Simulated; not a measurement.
input.yaml

```yaml
crystal:
  lattice:
    - [0.0, 3.0395052194, 3.0395052194]
    - [3.0395052194, 0.0, 3.0395052194]
    - [3.0395052194, 3.0395052194, 0.0]
  atoms:
    - { symbol: Nb, position: [0.125, 0.125, 0.125], spin: 1.0 }
    - { symbol: Nb, position: [0.875, 0.875, 0.875], spin: 1.0 }
hamiltonian:
  xc: r2scan
  pseudopotentials:
    kind: paw
    paw:
      Nb: "pseudopotentials/Nb.paw"
basis:
  ecutwfc: 500
  fft_grid_basis: typed
kpoints:
  mp_grid: { grid: [15, 15, 15], shift: [0, 0, 0] }
magnetization:
  spin_polarized: true
scf:
  occupations: { method: fermi_dirac, width: 0.05 }
output:
  stress: true
```

Output

```
Engine: dft, x86_64-unknown-linux-gnu
Pseudopotentials: kind: paw
Pseudopotential: Nb, paw, valence charge 13, recommended cutoff 500 eV (meta_gga) 
Functional definition: r2SCAN
  parameter k0 = 0.174
  parameter k1 = 0.065
  parameter a1 = 4.9479
  exchange = r2scan_x(k0 = k0, k1 = k1, a1 = a1)
  correlation = r2scan_c
Crystal: 2 atoms, lattice volume = 56.161 Å³
Basis set: ecut = 500 eV, 1411 PW (Γ), exchange–correlation on 128×128×128 points (64 copies of the dense FFT grid, shifted against one another)
Bands: 18, of which v1, the nominal top of the filled ones, is band 13 counted from 1 (12 counted from 0)
Symmetry: 48 space group operations
Space group: Fd-3m (ITA 227), of the structure as read, at distance tolerance 3.8e-5 Å
Magnetic group: BNS 227.128 (UNI 1630), of the structure as read, at distance tolerance 3.8e-5 Å
k-points: 120 of 3375
Non-local potential: Nb, projectors of the file, l = 0: 3, l = 1: 2, l = 2: 2, l = 3: 1
PAW form: soft (Blöchl's): semilocal exchange-correlation on the pseudo side does not see the compensation charge
PAW frozen core: Nb, regenerated for the run's functional (the file was generated under x = pbe(κ = 0.804, μ = 0.2195149727645171), c = pbe(β = 0.06672455060314922))
PAW one-centre angular grid: Nb, 590 points (default); XC on 160 Gauss nodes
Initial density: superposition of atomic densities (chi_scale 0.1, normalization cell)
Starting moments: Σ|m| = 2 μB on 2 of 2 sites
Initial wavefunctions: pseudopotential atomic-orbital guess
Functional: x = r2scan, c = r2scan; τ floored in thin density (d = 2e-4 eV/Å³)
SCF iter   1: F=—  HF=-9121.917359 eV  |F-HF|=—  |Δ(HF+E_count)|=         —  Δρ=2.50e-2 (↑2.50e-2 ↓1.48e-2)  dr2=8.89e-1  dr2_τ=9.90e-3  dr2_m=2.78e-2  M=1.695 μB ∫|m|=1.695 μB  β_m=1.00  ethr=3.10e-3  ⟨swp⟩=5.7  Hψ=19134  notcnv=0
Mixer restart at iter 1: flushing history
spin=Collinear: Kerker preconditioning applied to the charge; magnetization (m = ρ↑ − ρ↓) channel mixes plain (no charge-response kernel on spin).
SCF iter   2: F=—  HF=-9121.809237 eV  |F-HF|=—  |Δ(HF+E_count)|=   1.08e-1  Δρ=1.50e-2 (↑1.50e-2 ↓1.34e-2)  dr2=4.35e-1  dr2_τ=3.66e-3  dr2_m=5.03e-3  M=1.699 μB ∫|m|=1.713 μB  β_m=0.80  ethr=3.10e-3  ⟨swp⟩=2.2  Hψ=7577  notcnv=0  κ⁻¹=1.0e0(r=1)
SCF iter   3: F=—  HF=-9121.774968 eV  |F-HF|=—  |Δ(HF+E_count)|=   3.43e-2  Δρ=7.67e-3 (↑5.22e-3 ↓7.67e-3)  dr2=5.22e-2  dr2_τ=1.07e-3  dr2_m=3.48e-3  M=1.793 μB ∫|m|=1.838 μB  β_m=1.00  ethr=1.67e-3  ⟨swp⟩=2.5  Hψ=8375  notcnv=0  κ⁻¹=6.8e-2(r=2)
SCF iter   4: F=—  HF=-9121.815096 eV  |F-HF|=—  |Δ(HF+E_count)|=         —  Δρ=5.35e-3 (↑5.24e-3 ↓5.35e-3)  dr2=1.16e-2  dr2_τ=1.47e-3  dr2_m=8.30e-3  M=2.154 μB ∫|m|=2.181 μB  β_m=1.00  ethr=2.01e-4  ⟨swp⟩=3.0  Hψ=9295  notcnv=0
Mixer restart at iter 4: flushing history
SCF iter   5: F=—  HF=-9121.835106 eV  |F-HF|=—  |Δ(HF+E_count)|=   2.00e-2  Δρ=4.78e-3 (↑4.61e-3 ↓4.78e-3)  dr2=8.63e-3  dr2_τ=1.12e-3  dr2_m=7.02e-3  M=2.432 μB ∫|m|=2.450 μB  β_m=1.00  ethr=4.47e-5  ⟨swp⟩=1.0  Hψ=4362  notcnv=0  κ⁻¹=1.0e0(r=1)
SCF iter   6: F=—  HF=-9121.854244 eV  |F-HF|=—  |Δ(HF+E_count)|=   1.91e-2  Δρ=3.21e-3 (↑2.58e-3 ↓3.21e-3)  dr2=7.13e-3  dr2_τ=2.70e-4  dr2_m=1.66e-3  M=2.866 μB ∫|m|=2.877 μB  β_m=1.00  ethr=3.32e-5  ⟨swp⟩=2.0  Hψ=8174  notcnv=0  κ⁻¹=8.5e-2(r=2)
SCF iter   7: F=—  HF=-9121.841696 eV  |F-HF|=—  |Δ(HF+E_count)|=   1.25e-2  Δρ=2.31e-3 (↑1.83e-3 ↓2.31e-3)  dr2=4.83e-3  dr2_τ=1.31e-4  dr2_m=5.66e-4  M=2.911 μB ∫|m|=2.921 μB  β_m=1.00  ethr=2.74e-5  ⟨swp⟩=2.4  Hψ=6806  notcnv=0  κ⁻¹=1.8e-2(r=3)
SCF iter   8: F=—  HF=-9121.840799 eV  |F-HF|=—  |Δ(HF+E_count)|=   8.96e-4  Δρ=1.96e-3 (↑1.74e-3 ↓1.96e-3)  dr2=2.11e-4  dr2_τ=2.32e-4  dr2_m=1.66e-3  M=2.955 μB ∫|m|=2.966 μB  β_m=1.00  ethr=1.86e-5  ⟨swp⟩=2.0  Hψ=8540  notcnv=0  κ⁻¹=6.8e-3(r=4)
SCF iter   9: F=—  HF=-9121.838994 eV  |F-HF|=—  |Δ(HF+E_count)|=   1.81e-3  Δρ=9.68e-4 (↑7.49e-4 ↓9.68e-4)  dr2=1.37e-4  dr2_τ=4.36e-5  dr2_m=3.08e-4  M=2.878 μB ∫|m|=2.890 μB  β_m=1.00  ethr=8.10e-7  ⟨swp⟩=2.5  Hψ=8365  notcnv=0  κ⁻¹=2.5e-3(r=5)
SCF iter  10: F=—  HF=-9121.836756 eV  |F-HF|=—  |Δ(HF+E_count)|=   2.24e-3  Δρ=4.40e-4 (↑3.38e-4 ↓4.40e-4)  dr2=4.01e-5  dr2_τ=6.87e-6  dr2_m=5.47e-5  M=2.879 μB ∫|m|=2.891 μB  β_m=1.00  ethr=5.26e-7  ⟨swp⟩=2.5  Hψ=7793  notcnv=0  κ⁻¹=4.0e-4(r=6)
SCF iter  11: F=—  HF=-9121.835866 eV  |F-HF|=—  |Δ(HF+E_count)|=   8.90e-4  Δρ=2.46e-4 (↑2.14e-4 ↓2.46e-4)  dr2=1.09e-5  dr2_τ=3.55e-6  dr2_m=2.40e-5  M=2.873 μB ∫|m|=2.885 μB  β_m=1.00  ethr=1.54e-7  ⟨swp⟩=2.2  Hψ=7680  notcnv=0  defer=1  κ⁻¹=9.1e-5(r=7)
SCF iter  12: F=—  HF=-9121.835920 eV  |F-HF|=—  |Δ(HF+E_count)|=   5.32e-5  Δρ=1.56e-4 (↑1.39e-4 ↓1.56e-4)  dr2=5.30e-6  dr2_τ=1.40e-6  dr2_m=1.01e-5  M=2.881 μB ∫|m|=2.894 μB  β_m=1.00  ethr=4.19e-8  ⟨swp⟩=2.0  Hψ=7393  notcnv=0  defer=1  κ⁻¹=4.5e-5(r=8)
SCF iter  13: F=—  HF=-9121.835957 eV  |F-HF|=—  |Δ(HF+E_count)|=   3.70e-5  Δρ=9.70e-5 (↑8.44e-5 ↓9.70e-5)  dr2=1.70e-6  dr2_τ=5.44e-7  dr2_m=4.02e-6  M=2.890 μB ∫|m|=2.902 μB  β_m=1.00  ethr=2.04e-8  ⟨swp⟩=2.2  Hψ=7679  notcnv=0  defer=1  κ⁻¹=7.6e-6(r=8)
SCF iter  14: F=—  HF=-9121.835969 eV  |F-HF|=—  |Δ(HF+E_count)|=   1.22e-5  Δρ=6.01e-5 (↑5.08e-5 ↓6.01e-5)  dr2=7.44e-7  dr2_τ=2.05e-7  dr2_m=1.45e-6  M=2.895 μB ∫|m|=2.908 μB  β_m=1.00  ethr=6.54e-9  ⟨swp⟩=2.5  Hψ=7838  notcnv=0  defer=1  κ⁻¹=2.3e-6(r=8)
SCF iter  15: F=—  HF=-9121.835960 eV  |F-HF|=—  |Δ(HF+E_count)|=   8.50e-6  Δρ=1.26e-5 (↑1.24e-5 ↓1.26e-5)  dr2=5.87e-8  dr2_τ=9.53e-9  dr2_m=5.85e-8  M=2.899 μB ∫|m|=2.912 μB  β_m=1.00  ethr=2.86e-9  ⟨swp⟩=2.7  Hψ=7742  notcnv=0  defer=1  κ⁻¹=1.1e-6(r=8)
SCF iter  16: F=—  HF=-9121.835961 eV  |F-HF|=—  |Δ(HF+E_count)|=   1.69e-7  Δρ=5.88e-6 (↑5.88e-6 ↓5.82e-6)  dr2=2.03e-8  dr2_τ=1.75e-9  dr2_m=8.10e-9  M=2.898 μB ∫|m|=2.911 μB  β_m=1.00  ethr=2.26e-10  ⟨swp⟩=2.2  Hψ=7699  notcnv=0  defer=1  κ⁻¹=5.0e-6(r=8)
SCF iter  17: F=-9121.835961 eV  HF=-9121.835961 eV  |F-HF|=2.37e-8  |Δ(HF+E_count)|=   4.98e-9  Δρ=2.81e-6 (↑2.81e-6 ↓2.66e-6)  dr2=6.68e-9  dr2_τ=2.39e-10  dr2_m=1.41e-9  M=2.897 μB ∫|m|=2.910 μB  ethr=7.82e-11  ⟨swp⟩=1.9  Hψ=14125  notcnv=0
SCF 1 converged in 17 iterations: F = -9121.835961 eV  dr2 = 6.68e-9
this state was not tested for a lower state beside it, because the mixer in use, unlike msr1, does not test its closes by its own steps (another_mixer; see scf.mixing.algorithm and scf.lower_state_search)
SCF converged after 17 iterations
Magnetization: 2.8971 μB (14.4486 up, 11.5514 down)
Absolute magnetization: 2.9099 μB (∫|ρ↑−ρ↓|, with the PAW one-centre terms)
Spin contamination: 0.0521 ħ² per cell (⟨S²⟩ above its minimum at these occupations)
Per-site moments (μB) at R_I (Å): [(0.9917052822946473, 1.0858191031610145), (0.9917052822946473, 1.0858191031610145)]
Free energy (F): -9121.835961 eV
Harris-Foulkes:  -9121.835961 eV  (|F-HF|=2.37e-8)
Internal energy: -9121.812646 eV  (E = F + TS)
E sigma→0 (E₀):  -9121.824303 eV
Entropy (-TS):   -0.023315 eV (-11.657 meV/atom)
Fermi energy:    10.182766 eV
--- Per-component energies (eV) ---
  E_band       = -357.170518
  E_kinetic    = 785.347207
  E_local      = -2226.749860  (includes V_loc(G=0)·N_el)
  E_nonlocal   = 246.224881
  E_hartree    = 747.668618
  E_xc         = -334.876045
  E_vxc        = -468.310194  (∫ρ·V_xc dr)
  E_paw        = -6182.607907  (= ΣΔE_a)
  E_vpaw       = -219.558588  (= ΣTr[D̂ρ^β])
  E_aug_tail   = 0.000009  (compensation charges beyond the density's cutoff)
  E_vtau       = 30.537172  (kinetic-family band-sum trace: ∫τ·v_τ [+ j·A + Jᵃ·Aᵃ] dr)
  E_ewald      = -2156.434687
  E_core_change = -0.384861  (= ΣΔE_core)
  E_smearing   = -0.023315  (= −TS)
  E_closure    = -0.000000  (closes the sum)
  Σ components = -9121.835961   (vs F -9121.835961, Δ=0.00e0)
--- Stress (GPa, compression-positive) ---
       -2.033358      -0.000000       0.000000
        0.000000      -2.033358      -0.000000
        0.000000      -0.000000      -2.033358
  P = ⅓ Tr σ = -2.0334 GPa (-20.334 kbar)
```

Cost: a run of the r2SCAN equation of state behind this (2 atoms in its input) took 11 s of wall time on 2 threads of Intel Xeon Platinum 8488C (Sapphire Rapids), with a peak memory of 0.59 GiB. Command: `dft run input.yaml --threads 2 --pin off --max-ram 6144MiB --backend cpu --events-out ev --progress --plain --runs-dir out`. The host was shared, so the time is rough. The program was a development build.
